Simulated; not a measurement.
# GeSe: how the settings move a single-point run

How sensitive is a single-point run of GeSe to its settings? A reference run comes first, then five runs with altered input. The cell is built on a prototype (rocksalt) and needn't be the phase found in nature.

Computed with an electronic-structure code (reference: DFT, HSE06, plane waves, PAW, unless a step's input says otherwise).

2 further runs of the same task are left out: 2 that didn't finish.

## Step 1: The starting structure

The structure is cubic, space group Fm-3m (No. 225). The conventional cell has a = 5.622 Å, b = 5.622 Å, c = 5.622 Å, α = 90.00°, β = 90.00°, γ = 90.00°. Ge (site symmetry m-3m) has 6 Se at 2.81 Å as nearest neighbours. Se (site symmetry m-3m) is surrounded by 6 Ge at 2.81 Å.

Coordinates:

```
Ge Se
1.0
     0.00000    2.81089    2.81089
     2.81089    0.00000    2.81089
     2.81089    2.81089    0.00000
Ge Se
1 1
Direct
  0.00000 0.00000 0.00000
  0.50000 0.50000 0.50000
```

## Step 2: Reference

File input.yaml:

```yaml
crystal:
  lattice:
    - [0.0, 2.8108905625, 2.8108905625]
    - [2.8108905625, 0.0, 2.8108905625]
    - [2.8108905625, 2.8108905625, 0.0]
  atoms:
    - { symbol: Ge, position: [0.0, 0.0, 0.0] }
    - { symbol: Se, position: [0.5, 0.5, 0.5] }
kpoints:
  mp_grid: { grid: [4, 4, 4] }
hamiltonian:
  xc: hse06
scf:
  occupations: { method: fermi_dirac, width: 0.02 }
  n_extra_bands: 4
output:
  forces: true
  stress: true
  eigenvalues: true
```

Started as:

```console
$ dft run input.yaml --threads 4 --pin off --max-ram 3686MiB --backend cpu --events-out ev --progress --plain --runs-dir out
```

The log of the run, cut to the lines that bear on the results:

```text
Warning: output.stress: scf.convergence.dr2_threshold = 1e-7 eV (the SCF's general default) is looser than the 2e-10 eV advised for a printed stress (1e-10 eV for each atom of the cell: 2). What an SCF threshold leaves in a stress goes as its square root, and in the free energy as the [...]
Warning: output.stress: scf.exx.energy_threshold = 1e-6 eV is looser than the 2e-8 eV advised for a stress under a hybrid functional (1e-8 eV for each atom of the cell: 2). Every SCF of the exchange loop can meet its threshold on dr2 while the loop round them stops early: no threshold on [...]
Warning: RAYON_NUM_THREADS=4 ignored (pool sized by the plan → 4); use --threads N
scf.n_extra_bands = 4 over 15 filled bands (N_el = 30.0): the run solves 19 bands
[...]
Pseudopotentials: kind: paw
Pseudopotential: Ge, paw, valence charge 14, recommended cutoff 420 eV (normal), Ge.paw
Pseudopotential: Se, paw, valence charge 16, recommended cutoff 420 eV (normal), Se.paw
Functional definition: HSE06
[...]
Crystal: 2 atoms, lattice volume = 44.418 Å³
Basis set: ecut = 420 eV, 893 PW (Γ), exchange–correlation on 54×54×54 points (8 copies of the dense FFT grid, shifted against one another)
Bands: 19, of which v1, the nominal top of the filled ones, is band 15 counted from 1 (14 counted from 0)
Symmetry: 48 space group operations
Space group: Fm-3m (ITA 225), of the structure as read, at distance tolerance 3.5e-5 Å
k-points: 8 of 64
[...]
SCF iter   1: F=—  HF=-9764.492650 eV  |F-HF|=—  |Δ(HF+E_count)|=         —  Δρ=2.09e-3  dr2=1.73e-3  ethr=1.77e-3  ⟨swp⟩=7.0  Hψ=563  notcnv=0
[...]
SCF 1 stopped early in 5 iterations: F = -9764.493111 eV  dr2 = 2.78e-8
[...]
Frozen-core exchange: fock
[...]
SCF 2 stopped early in 11 iterations: F = -9766.636046 eV  dr2 = 7.70e-6
hybrid outer 1: dexx = +2.403e-2 eV, tail = 1.89e-4 eV
[...]
Frozen-core exchange: fock
[...]
SCF iter   6: F=-9766.635832 eV  HF=-9766.635832 eV  |F-HF|=3.04e-10  |Δ(HF+E_count)|=   7.50e-9  Δρ=1.06e-6  dr2=5.95e-10  ethr=8.20e-11  ⟨swp⟩=3.0  Hψ=350  notcnv=0
[...]
hybrid outer 2: dexx = +1.326e-6 eV, tail = 3.81e-8 eV, Δε = 8.29e-3 eV (about 2.30e-4 eV left of the loop's levels)
at 2 of the mixer's solves, all of them in the SCFs whose states led to this one, it left a direction of its history that read negative out of its fit and stepped the other way along it
hybrid SCF converged: 2 outer / 17 inner (+5 warm-up), last move |dexx| = 1.33e-6 eV, tail = 3.81e-8 eV
Stability not checked: this state was not tested for a lower state beside it, because the functional holds exact exchange (a hybrid, or Hartree-Fock), whose exchange loop this test does not read (fock_operator; see scf.lower_state_search)
Free energy (F): -9766.635832 eV
Frozen-core exchange: fock
[...]
E sigma→0 (E₀):  -9766.635673 eV
Entropy (-TS):   -0.000319 eV (-0.160 meV/atom)
Fermi energy:    9.756018 eV
[...]
--- Forces (eV/Å), atoms counted from 1 ---
  atom   1  Ge    -0.00000000     0.00000000     0.00000000
  atom   2  Se    -0.00000000    -0.00000000    -0.00000000
[...]
--- Stress (GPa, compression-positive) ---
        0.053556       0.000000       0.000000
       -0.000000       0.053556      -0.000000
       -0.000000       0.000000       0.053556
  P = ⅓ Tr σ = 0.0536 GPa (0.536 kbar)
--- Band table (eV; the first three rows and the last of 8) ---
  k-point 0: bands = ["-42.6060", "-42.6060", "-42.6014", "-42.6014", "-42.6014", "-19.1308", "-19.1308", "-19.1201", "-19.1201", "-19.1201", "-7.0599", "3.5876", "6.7834", "6.7834", "6.7834", "14.2694", "14.2694", "14.2694", "16.0212"]
[...]
```

It took 10 s on 4 threads of Arm Neoverse N1, shared host; peak memory 0.72 GiB.

## Step 3: Changed: exchange pbe, correlation pbe, coeff 0.35, omega 0.3

Edit input.yaml of step 2 so:

```diff
@@ -11,3 +11,3 @@
 hamiltonian:
-  xc: hse06
+  xc: { exchange: pbe, correlation: pbe, exx: { coeff: 0.35, omega: 0.3 } }
 scf:
```

Started as:

```console
$ dft run input.yaml --threads 4 --pin off --max-ram 3686MiB --backend cpu --events-out ev --progress --plain --runs-dir out
```

The log of the run, cut to the lines that bear on the results:

```text
Warning: output.stress: scf.convergence.dr2_threshold = 1e-7 eV (the SCF's general default) is looser than the 2e-10 eV advised for a printed stress (1e-10 eV for each atom of the cell: 2). What an SCF threshold leaves in a stress goes as its square root, and in the free energy as the [...]
Warning: output.stress: scf.exx.energy_threshold = 1e-6 eV is looser than the 2e-8 eV advised for a stress under a hybrid functional (1e-8 eV for each atom of the cell: 2). Every SCF of the exchange loop can meet its threshold on dr2 while the loop round them stops early: no threshold on [...]
Warning: RAYON_NUM_THREADS=4 ignored (pool sized by the plan → 4); use --threads N
scf.n_extra_bands = 4 over 15 filled bands (N_el = 30.0): the run solves 19 bands
[...]
[... 3 set-up lines as earlier in the session ...]
Functional definition: unnamed
[...]
Crystal: 2 atoms, lattice volume = 44.418 Å³
Basis set: ecut = 420 eV, 893 PW (Γ), exchange–correlation on 54×54×54 points (8 copies of the dense FFT grid, shifted against one another)
[...]
hybrid outer 3: dexx = +4.621e-9 eV, tail = 2.45e-9 eV, Δε = 3.03e-4 eV (about 6.44e-5 eV left of the loop's levels), ΔF = 3.89e-29 eV/Å (tail 1.93e-29)
hybrid SCF converged: 3 outer / 15 inner (+5 warm-up), last move |dexx| = 4.62e-9 eV, tail = 2.45e-9 eV
Stability not checked: this state was not tested for a lower state beside it, because the functional holds exact exchange (a hybrid, or Hartree-Fock), whose exchange loop this test does not read (fock_operator; see scf.lower_state_search)
Free energy (F): -9767.535789 eV
Frozen-core exchange: fock
[...]
E sigma→0 (E₀):  -9767.535609 eV
Entropy (-TS):   -0.000360 eV (-0.180 meV/atom)
Fermi energy:    9.773663 eV
[...]
--- Forces (eV/Å), atoms counted from 1 ---
  atom   1  Ge     0.00000000    -0.00000000     0.00000000
  atom   2  Se    -0.00000000     0.00000000    -0.00000000
[...]
--- Stress (GPa, compression-positive) ---
       -0.287481      -0.000000       0.000000
       -0.000000      -0.287481       0.000000
        0.000000      -0.000000      -0.287481
  P = ⅓ Tr σ = -0.2875 GPa (-2.875 kbar)
--- Band table (eV; the first three rows and the last of 8) ---
  k-point 0: bands = ["-44.0514", "-44.0514", "-44.0460", "-44.0460", "-44.0460", "-20.2986", "-20.2986", "-20.2845", "-20.2845", "-20.2845", "-7.4981", "3.5617", "6.7177", "6.7177", "6.7177", "14.3296", "14.3296", "14.3296", "16.0413"]
[...]
```

Run time: 11 s. Hardware: 4 threads of Arm Neoverse N1, shared host; peak memory 0.71 GiB.

A change of functional puts the total energy on another scale; the pressure goes from 0.1 to -0.3 GPa.

## Step 4: Variant: ecutfock_ratio 1

Edit input.yaml of step 2 so:

```diff
@@ -15,2 +15,3 @@
   n_extra_bands: 4
+  exx: { ecutfock_ratio: 1 }
 output:
```

Started as:

```console
$ dft run input.yaml --threads 4 --pin off --max-ram 3686MiB --backend cpu --events-out ev --progress --plain --runs-dir out
```

The log of the run, cut to the lines that bear on the results:

```text
Warning: output.stress: scf.convergence.dr2_threshold = 1e-7 eV (the SCF's general default) is looser than the 2e-10 eV advised for a printed stress (1e-10 eV for each atom of the cell: 2). What an SCF threshold leaves in a stress goes as its square root, and in the free energy as the [...]
Warning: output.stress: scf.exx.energy_threshold = 1e-6 eV is looser than the 2e-8 eV advised for a stress under a hybrid functional (1e-8 eV for each atom of the cell: 2). Every SCF of the exchange loop can meet its threshold on dr2 while the loop round them stops early: no threshold on [...]
settings of this run that can trade accuracy for cost: scf.exx.ecutfock_ratio: 1 (norm-conserving) | under the files' recommended ratio and basis.ecutrho_ratio (paw). Do not mix this run's numbers with those of runs without the same settings; the input reference describes each key
Warning: RAYON_NUM_THREADS=4 ignored (pool sized by the plan → 4); use --threads N
scf.n_extra_bands = 4 over 15 filled bands (N_el = 30.0): the run solves 19 bands
[...]
[... 2 set-up lines as earlier in the session ...]
[...]
Stability not checked: this state was not tested for a lower state beside it, because the functional holds exact exchange (a hybrid, or Hartree-Fock), whose exchange loop this test does not read (fock_operator; see scf.lower_state_search)
Free energy (F): -9766.620468 eV
Frozen-core exchange: fock
[...]
E sigma→0 (E₀):  -9766.620309 eV
Entropy (-TS):   -0.000319 eV (-0.159 meV/atom)
Fermi energy:    9.755998 eV
[...]
--- Forces (eV/Å), atoms counted from 1 ---
  atom   1  Ge    -0.00000000     0.00000000     0.00000000
  atom   2  Se    -0.00000000     0.00000000    -0.00000000
[...]
--- Stress (GPa, compression-positive) ---
        0.053881      -0.000000       0.000000
       -0.000000       0.053881      -0.000000
        0.000000       0.000000       0.053881
  P = ⅓ Tr σ = 0.0539 GPa (0.539 kbar)
--- Band table (eV; the first three rows and the last of 8) ---
  k-point 0: bands = ["-42.6060", "-42.6060", "-42.6014", "-42.6014", "-42.6014", "-19.1283", "-19.1283", "-19.1176", "-19.1176", "-19.1176", "-7.0600", "3.5875", "6.7835", "6.7835", "6.7835", "14.2696", "14.2696", "14.2696", "16.0212"]
[...]
settings of this run that can trade accuracy for cost: scf.exx.ecutfock_ratio: 1 (norm-conserving) | under the files' recommended ratio and basis.ecutrho_ratio (paw). Do not mix this run's numbers with those of runs without the same settings; the input reference describes each key
```

It took 8.2 s on 4 threads of Arm Neoverse N1, shared host; peak memory 0.58 GiB.

The run with the changed ecutfock ratio converges; its total energy is not set against the reference here.

## Step 5: Changing settings: xc pbe0

Edit input.yaml of step 2 so:

```diff
@@ -11,3 +11,3 @@
 hamiltonian:
-  xc: hse06
+  xc: pbe0
 scf:
```

Started as:

```console
$ dft run input.yaml --threads 4 --pin off --max-ram 3686MiB --backend cpu --events-out ev --progress --plain --runs-dir out
```

The log of the run, cut to the lines that bear on the results:

```text
Warning: output.stress: scf.convergence.dr2_threshold = 1e-7 eV (the SCF's general default) is looser than the 2e-10 eV advised for a printed stress (1e-10 eV for each atom of the cell: 2). What an SCF threshold leaves in a stress goes as its square root, and in the free energy as the [...]
Warning: output.stress: scf.exx.energy_threshold = 1e-6 eV is looser than the 2e-8 eV advised for a stress under a hybrid functional (1e-8 eV for each atom of the cell: 2). Every SCF of the exchange loop can meet its threshold on dr2 while the loop round them stops early: no threshold on [...]
Warning: RAYON_NUM_THREADS=4 ignored (pool sized by the plan → 4); use --threads N
scf.n_extra_bands = 4 over 15 filled bands (N_el = 30.0): the run solves 19 bands
[...]
[... 3 set-up lines as earlier in the session ...]
Functional definition: PBE0
[...]
Crystal: 2 atoms, lattice volume = 44.418 Å³
Basis set: ecut = 420 eV, 893 PW (Γ), exchange–correlation on 54×54×54 points (8 copies of the dense FFT grid, shifted against one another)
[...]
SCF iter   3: F=-9766.542204 eV  HF=-9766.542204 eV  |F-HF|=1.53e-10  |Δ(HF+E_count)|=   2.48e-9  Δρ=1.40e-6  dr2=9.01e-9  ethr=2.45e-11  ⟨swp⟩=2.9  Hψ=285  notcnv=0
[...]
hybrid outer 2: dexx = +4.336e-8 eV, tail = 1.91e-8 eV, Δε = 5.44e-4 eV (about 9.25e-5 eV left of the loop's levels)
hybrid SCF converged: 2 outer / 9 inner (+0 warm-up), last move |dexx| = 4.34e-8 eV, tail = 1.91e-8 eV
Stability not checked: this state was not tested for a lower state beside it, because the functional holds exact exchange (a hybrid, or Hartree-Fock), whose exchange loop this test does not read (fock_operator; see scf.lower_state_search)
Free energy (F): -9766.542204 eV
Frozen-core exchange: fock
[...]
E sigma→0 (E₀):  -9766.542204 eV
Fermi energy:    9.754167 eV
[...]
--- Forces (eV/Å), atoms counted from 1 ---
  atom   1  Ge     0.00000000     0.00000000     0.00000000
  atom   2  Se    -0.00000000     0.00000000    -0.00000000
[...]
--- Stress (GPa, compression-positive) ---
        0.194667       0.000000       0.000000
       -0.000000       0.194667       0.000000
        0.000000      -0.000000       0.194667
  P = ⅓ Tr σ = 0.1947 GPa (1.947 kbar)
--- Band table (eV; the first three rows and the last of 8) ---
  k-point 0: bands = ["-42.9742", "-42.9742", "-42.9696", "-42.9696", "-42.9696", "-19.5479", "-19.5479", "-19.5372", "-19.5372", "-19.5372", "-7.4816", "3.1666", "6.4184", "6.4184", "6.4184", "14.6615", "14.6615", "14.6615", "16.3881"]
[...]
```

Run time: 18 s. Hardware: 4 threads of Arm Neoverse N1, shared host; peak memory 0.71 GiB.

A change of functional puts the total energy on another scale; the gap on the mesh goes from 0.18 to 0.78 eV. Cost: 29 SCF cycles against 22, 18 s against 10 s.

## Step 6: Changing settings: exchange pbe, correlation pbe, coeff 0.4, omega 0.1

Edit input.yaml of step 2 so:

```diff
@@ -11,3 +11,3 @@
 hamiltonian:
-  xc: hse06
+  xc: { exchange: pbe, correlation: pbe, exx: { coeff: 0.4, omega: 0.1 } }
 scf:
```

Started as:

```console
$ dft run input.yaml --threads 4 --pin off --max-ram 3686MiB --backend cpu --events-out ev --progress --plain --runs-dir out
```

The log of the run, cut to the lines that bear on the results:

```text
Warning: output.stress: scf.convergence.dr2_threshold = 1e-7 eV (the SCF's general default) is looser than the 2e-10 eV advised for a printed stress (1e-10 eV for each atom of the cell: 2). What an SCF threshold leaves in a stress goes as its square root, and in the free energy as the [...]
Warning: output.stress: scf.exx.energy_threshold = 1e-6 eV is looser than the 2e-8 eV advised for a stress under a hybrid functional (1e-8 eV for each atom of the cell: 2). Every SCF of the exchange loop can meet its threshold on dr2 while the loop round them stops early: no threshold on [...]
Warning: RAYON_NUM_THREADS=4 ignored (pool sized by the plan → 4); use --threads N
scf.n_extra_bands = 4 over 15 filled bands (N_el = 30.0): the run solves 19 bands
[...]
[... 4 set-up lines as earlier in the session ...]
[...]
Crystal: 2 atoms, lattice volume = 44.418 Å³
Basis set: ecut = 420 eV, 893 PW (Γ), exchange–correlation on 54×54×54 points (8 copies of the dense FFT grid, shifted against one another)
[...]
at 8 of the mixer's solves, all of them in the SCFs whose states led to this one, it left a direction of its history that read negative out of its fit and stepped the other way along it
hybrid SCF converged: 3 outer / 23 inner (+5 warm-up), last move |dexx| = 2.18e-8 eV, tail = 9.86e-9 eV
Stability not checked: this state was not tested for a lower state beside it, because the functional holds exact exchange (a hybrid, or Hartree-Fock), whose exchange loop this test does not read (fock_operator; see scf.lower_state_search)
Free energy (F): -9768.008830 eV
Frozen-core exchange: fock
[...]
E sigma→0 (E₀):  -9768.008830 eV
Fermi energy:    9.767021 eV
[...]
--- Forces (eV/Å), atoms counted from 1 ---
  atom   1  Ge     0.00000000     0.00000000     0.00000000
  atom   2  Se    -0.00000000    -0.00000000    -0.00000000
[...]
--- Stress (GPa, compression-positive) ---
       -0.829259       0.000000       0.000000
       -0.000000      -0.829259      -0.000000
       -0.000000       0.000000      -0.829259
  P = ⅓ Tr σ = -0.8293 GPa (-8.293 kbar)
--- Band table (eV; the first three rows and the last of 8) ---
  k-point 0: bands = ["-45.4612", "-45.4612", "-45.4552", "-45.4552", "-45.4552", "-21.6899", "-21.6899", "-21.6739", "-21.6739", "-21.6739", "-8.4975", "2.9563", "6.1611", "6.1611", "6.1611", "14.9142", "14.9142", "14.9142", "16.4934"]
[...]
```

Wall time 12 s (4 threads of Arm Neoverse N1, shared host); peak memory 0.72 GiB.

A change of functional puts the total energy on another scale; the pressure goes from 0.1 to -0.8 GPa and the gap on the mesh goes from 0.18 to 0.78 eV. At this fixed cell a lower pressure means that this functional prefers a smaller volume than the reference.

## Step 7: Variant: ecutwfc 600

Edit input.yaml of step 2 so:

```diff
@@ -19 +19,3 @@
   eigenvalues: true
+basis:
+  ecutwfc: 600
```

Started as:

```console
$ dft run input.yaml --threads 4 --pin off --max-ram 3686MiB --backend cpu --events-out ev --progress --plain --runs-dir out
```

The log of the run, cut to the lines that bear on the results:

```text
Warning: output.stress: scf.convergence.dr2_threshold = 1e-7 eV (the SCF's general default) is looser than the 2e-10 eV advised for a printed stress (1e-10 eV for each atom of the cell: 2). What an SCF threshold leaves in a stress goes as its square root, and in the free energy as the [...]
Warning: output.stress: scf.exx.energy_threshold = 1e-6 eV is looser than the 2e-8 eV advised for a stress under a hybrid functional (1e-8 eV for each atom of the cell: 2). Every SCF of the exchange loop can meet its threshold on dr2 while the loop round them stops early: no threshold on [...]
Warning: RAYON_NUM_THREADS=4 ignored (pool sized by the plan → 4); use --threads N
scf.n_extra_bands = 4 over 15 filled bands (N_el = 30.0): the run solves 19 bands
[...]
[... 4 set-up lines as earlier in the session ...]
[...]
Crystal: 2 atoms, lattice volume = 44.418 Å³
Basis set: ecut = 600 eV, 1459 PW (Γ), exchange–correlation on 64×64×64 points (8 copies of the dense FFT grid, shifted against one another)
[...]
at 3 of the mixer's solves, all of them in the SCFs whose states led to this one, it left a direction of its history that read negative out of its fit and stepped the other way along it
hybrid SCF converged: 2 outer / 18 inner (+4 warm-up), last move |dexx| = 1.58e-6 eV, tail = 2.84e-8 eV
Stability not checked: this state was not tested for a lower state beside it, because the functional holds exact exchange (a hybrid, or Hartree-Fock), whose exchange loop this test does not read (fock_operator; see scf.lower_state_search)
Free energy (F): -9766.638727 eV
Frozen-core exchange: fock
[...]
E sigma→0 (E₀):  -9766.638566 eV
Entropy (-TS):   -0.000322 eV (-0.161 meV/atom)
Fermi energy:    9.755777 eV
[...]
--- Forces (eV/Å), atoms counted from 1 ---
  atom   1  Ge    -0.00000000    -0.00000000    -0.00000000
  atom   2  Se    -0.00000000     0.00000000     0.00000000
[...]
--- Stress (GPa, compression-positive) ---
        0.053592      -0.000000       0.000000
       -0.000000       0.053592       0.000000
       -0.000000      -0.000000       0.053592
  P = ⅓ Tr σ = 0.0536 GPa (0.536 kbar)
--- Band table (eV; the first three rows and the last of 8) ---
  k-point 0: bands = ["-42.6113", "-42.6113", "-42.6066", "-42.6066", "-42.6066", "-19.1401", "-19.1401", "-19.1293", "-19.1293", "-19.1293", "-7.0602", "3.5878", "6.7831", "6.7831", "6.7831", "14.2694", "14.2694", "14.2694", "16.0201"]
[...]
```

It took 15 s on 4 threads of Arm Neoverse N1, shared host; peak memory 0.95 GiB.

Changing the cutoff moves the energy by -1.4 meV/atom. More plane waves (600 against 420 eV) lower the energy, so the reference carries about that much basis error. Cost: 15 s against 10 s.

## Step 8: Comparison

| run | ending | energy change | pressure (GPa) | gap (eV) | force (eV/Å) | cycles | time |
| --- | --- | --- | --- | --- | --- | --- | --- |
| reference | converged | 0 | 0.1 | 0.18 | 0.00 | 22 | 10 s |
| 1: exchange pbe, correlation pbe, coeff 0.35, omega 0.3 | converged | not comparable | -0.3 | 0.17 | 0.00 | 20 | 11 s |
| 2: ecutfock_ratio 1 | converged | - | 0.1 | 0.18 | 0.00 | 22 | 8.2 s |
| 3: xc pbe0 | converged | not comparable | 0.2 | 0.78 | 0.00 | 29 | 18 s |
| 4: exchange pbe, correlation pbe, coeff 0.4, omega 0.1 | converged | not comparable | -0.8 | 0.78 | 0.00 | 28 | 12 s |
| 5: ecutwfc 600 | converged | -1.4 meV/atom | 0.1 | 0.18 | 0.00 | 22 | 15 s |

Residual by cycle in the longest SCF loop of each run; runs are numbered as in the table. The quantity is the density residual dr2, in eV.

| cycle | reference | run 1 | run 2 | run 3 | run 4 | run 5 |
| --- | --- | --- | --- | --- | --- | --- |
| 1 | 0.0212 | 0.0348 | 0.0212 | 0.0183 | 0.0475 | 0.0211 |
| 2 | 0.00674 | 0.0104 | 0.00672 | 0.0028 | 0.00733 | 0.00672 |
| 4 | 0.00267 | 0.00611 | 0.00267 | 0.00116 | 0.00325 | 0.00267 |
| 5 | 0.00447 | 0.00423 | 0.00447 | 4.8e-4 | 0.00214 | 0.00448 |
| 6 | 0.00178 | 0.00107 | 0.00178 | 4.9e-5 | 0.00556 | 0.00184 |
| 7 | 6.5e-4 | 8.2e-5 | 6.5e-4 | 2.6e-5 | 0.0386 | 6.0e-4 |
| 9 | 5.1e-4 | - | 5.1e-4 | - | 0.0102 | 4.5e-4 |
| 10 | 5.7e-5 | - | 5.7e-5 | - | 0.0109 | 3.8e-4 |
| 11 | 7.7e-6 | - | 7.6e-6 | - | 0.00415 | 1.3e-4 |
| 12 | - | - | - | - | 0.00205 | 1.5e-4 |
| 14 | - | - | - | - | 0.00222 | - |
| 15 | - | - | - | - | 1.1e-4 | - |

**Reading.** «ecutwfc 600» moves the energy by -1.4 meV/atom. Of the variants the dearest is «xc pbe0» (18 s), the cheapest «ecutfock_ratio 1» (8.2 s), on a shared host.
